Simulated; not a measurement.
Theory: DFT PBE, scalar-relativistic, plane waves, PAW. Cutoff 420 eV, Γ-centred meshes of about 0.25 Å⁻¹ or finer for metals and 0.3 Å⁻¹ for insulators (2π included), Gaussian smearing. No spin polarisation.

Temperature and zero-point effects are left out.

Two relaxed structures of W2C3:

1.

```
W C
1.0
     2.85096   -3.13071    0.00000
     2.85096    3.13071    0.00000
     0.00000    0.00000    2.99389
W C
2 3
Direct
  0.50000 0.00000 0.50000
  0.00000 0.50000 0.50000
  0.61410 0.38590 0.00000
  0.38590 0.61410 0.00000
  0.00000 0.00000 0.50000
```

2.

```
W C
1.0
     2.77806    0.00000    0.00000
    -1.38903    2.40587    0.00000
     0.00000    0.00000   14.19109
W C
4 6
Direct
  0.33333 0.66667 0.14790
  0.66667 0.33333 0.64790
  0.33333 0.66667 0.35210
  0.66667 0.33333 0.85210
  0.00000 0.00000 0.25000
  0.00000 0.00000 0.75000
  0.33333 0.66667 0.98500
  0.66667 0.33333 0.48500
  0.33333 0.66667 0.51500
  0.66667 0.33333 0.01500
```

Question: Which is lower in energy, and by how much?

Answer: Cell 1 is lower, by 43 meV/atom. Cell 1 has space group Cmmm (No. 65), 10.7 Å³/atom and no gap on its mesh; cell 2 has space group P6_3/mmc (No. 194), 9.5 Å³/atom and no gap. Counting C atoms around W (those within 1.25 times the shortest such distance or 1.15 times the sum of covalent radii), cell 1 has W 6 and cell 2 has W 7. Cell 1 holds C–C pairs (shortest 1.43 Å); cell 2 holds C–C nets (shortest 1.66 Å). The lower one is the more open, so pressure narrows the difference. Even the lower one lies +0.63 eV/atom against the reference forms of the elements (uncorrected), so neither is stable at this level. In cell 1, around W lie 6 C at 2.12–2.24 Å and 4 W at 2.85–2.99 Å; around C on a site of symmetry m2m lie 1 C at 1.43 Å and 4 W at 2.24 Å; C on a site of symmetry mmm has 4 W at 2.12 Å. In cell 2, W is surrounded by 3 C at 2.16 Å, 1 C at 2.31 Å, 3 C at 2.48 Å and 7 W at 2.78–2.90 Å; around C on a site of symmetry -6m2 lie 6 W at 2.16 Å; around C on a site of symmetry 3m lie 3 C at 1.66 Å, 1 W at 2.31 Å and 3 W at 2.48 Å. Both come from trial cells of a structure search, whose lowest cell (Cmcm, 10.0 Å³/atom) lies 0.32 eV/atom below the lower of the two.

These runs have no spin–orbit coupling, which can matter for W. Cells relaxed within their symmetry can be saddle points. Some structure types and database cells were kept out of the candidates from the start, so a known form may be missing.

Time and hardware: 3 of the runs behind this (PBE cell relaxation; inputs of 5 to 10 atoms) took 87 s to 4.2 min of wall time each, on 1 to 4 threads of Intel Xeon Platinum 8259CL (Skylake/Cascade Lake). Launch command of the longest: `dft run input.yaml --threads 1 --pin off --max-ram 2560MiB --backend cpu --events-out ev --progress --plain --runs-dir out`. The hosts were shared with other jobs. The program was a development build.
